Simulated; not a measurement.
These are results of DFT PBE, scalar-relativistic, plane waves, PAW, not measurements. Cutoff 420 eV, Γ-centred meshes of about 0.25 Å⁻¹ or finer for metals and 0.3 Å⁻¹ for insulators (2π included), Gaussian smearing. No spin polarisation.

Temperature and zero-point effects are left out.

Two forms of Li2Ge2N3 were relaxed alike.

A. Space group I4/mmm (No. 139), tetragonal, a = 4.054 Å, c = 9.453 Å. Around Li lie 2 N at 2.03 Å and 2 N at 2.36 Å; around Ge lie 1 N at 1.88 Å and 4 N at 2.08 Å; N on a site of symmetry -4m2 is surrounded by 4 Ge at 2.08 Å and 2 Li at 2.36 Å; N on a site of symmetry 4/mmm has 2 Ge at 1.88 Å and 4 Li at 2.03 Å.

B. Space group P3 (No. 143), trigonal, a = 5.360 Å, c = 6.718 Å. Li on its first site is surrounded by 3 N at 2.05 Å and 1 Li at 2.12 Å; Li on its second site is surrounded by 3 N at 2.05 Å and 1 Li at 2.12 Å; around Ge on its first site lie 3 N at 1.84 Å; around Ge on its second site lie 3 N at 1.82 Å; N is surrounded by 2 Ge at 1.82–1.84 Å and 2 Li at 2.05 Å.

Problem. Which would you expect to be lower, and how large is the difference?

Solution. A is lower, by 36 meV/atom. A has space group I4/mmm (No. 139), 11.1 Å³/atom and no gap on its mesh; B has space group P3 (No. 143), 23.9 Å³/atom and no gap. Counting N atoms around Ge and Li (those within 1.25 times the shortest such distance or 1.15 times the sum of covalent radii, 1.27 where that leaves under three; a plus sign parts nearer from farther groups), A has Li 2+2, Ge 1+4 and B has Li 3, Ge 3. Both come from trial cells of a structure search, whose lowest cell (Imm2, 11.9 Å³/atom) lies 41 meV/atom below the lower of the two.

No dispersion correction is applied, so the spacing and binding between layers, chains or molecules are poorly described (P3), and this can change margins and order among such cells. In I4/mmm, P3 an odd number of electrons in the primitive cell allows no gap without spin; a larger cell or a magnetic state could open one. With atoms moved at random, A (by 41 meV/atom) fell into a lower structure. B had no clear such test and can be a saddle point. Some candidate types were left out of the draw beforehand, so a known form may be missing.

Timing: 3 of the runs behind this (PBE cell relaxation; inputs of 7 atoms) took 46 s to 3.1 min of wall time each, on one thread of Arm Neoverse V2. Launch command: `dft run input.yaml --threads 1 --pin off --max-ram 2560MiB --backend cpu --events-out ev --progress --plain --runs-dir out`. The hosts were shared with other jobs. The program was a development build.
